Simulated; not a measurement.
Computed with DFT PBE, scalar-relativistic, plane waves, PAW, and for the lanthanide a 4f-in-core norm-conserving potential. All cells share a 690 eV cutoff and Γ-centred k meshes spaced at most about 0.3 Å⁻¹ (about 0.25 or finer for metals, 2π included). No spin polarisation.

Each guess is relaxed in cell and atoms at zero pressure, on a coarse mesh first where it starts far from rest and then on a converged one. The steps can't lower the symmetry of the start, but it can rise. Energies are static (0 K, no zero-point motion).

Two unrelaxed guesses for NaSmBr₃:

A.

```
Na Sm Br
1.0
     4.84230    0.00000    0.00000
     0.00000    4.84230    0.00000
     0.00000    0.00000    5.21248
Na Sm Br
1 1 3
Direct
  0.50000 0.50000 0.52510
  0.00000 0.00000 0.00000
  0.50000 0.50000 0.95090
  0.50000 0.00000 0.47420
  0.00000 0.50000 0.47420
```

B.

```
Na Sm Br
1.0
     5.32708    0.00000    0.00000
     0.00000    5.32708    0.00000
     0.00000    0.00000    5.32708
Na Sm Br
1 1 3
Direct
  0.50000 0.50000 0.50000
  0.00000 0.00000 0.00000
  0.50000 0.50000 0.00000
  0.00000 0.50000 0.50000
  0.50000 0.00000 0.50000
```

Question: Do they relax into the same structure? If not, which is lower?

Answer: No. A ends lower, by 0.31 eV/atom. A: P4mm at 24.4 Å³/atom → P4mm at 35.8 Å³/atom; B: Pm-3m at 30.2 Å³/atom → Pm-3m (cubic perovskite type) at 29.2 Å³/atom. Counting Br atoms around Na and Sm (those within 1.25 times the shortest such distance or 1.15 times the sum of covalent radii, 1.27 where that leaves under three), the end of A has Na 5, Sm 4 and the end of B has Na 6, Sm 12. End of A. Conventional cell: a = 4.971 Å, c = 7.236 Å. Na has 5 Br at 2.78–2.94 Å; around Sm lie 4 Br at 2.92 Å; around Br on a site of symmetry 4mm lie 1 Na at 2.78 Å, 4 Sm at 3.76 Å and 4 Br at 3.80 Å; 1 more site not described. End of B. Conventional cell: a = 5.263 Å. Na is surrounded by 6 Br at 2.63 Å; Sm is surrounded by 12 Br at 3.72 Å; around Br lie 2 Na at 2.63 Å, 4 Sm at 3.72 Å and 8 Br at 3.72 Å.

Ends held by symmetry can be saddle points. Neither end is the lowest form computed: that has the cubic perovskite type, space group Pm-3m (No. 221) and lies 112 meV/atom below the better end. In P4mm, Pm-3m an odd number of valence electrons (the lanthanide is held trivalent, its 4f shell in the core) allows no gap without spin; another valence of the lanthanide, a larger cell or a magnetic state could open one. Some candidate types were left out of the draw beforehand, so a known form may be missing.

The lanthanide is trivalent by construction, without f bands, f moments or other valences.
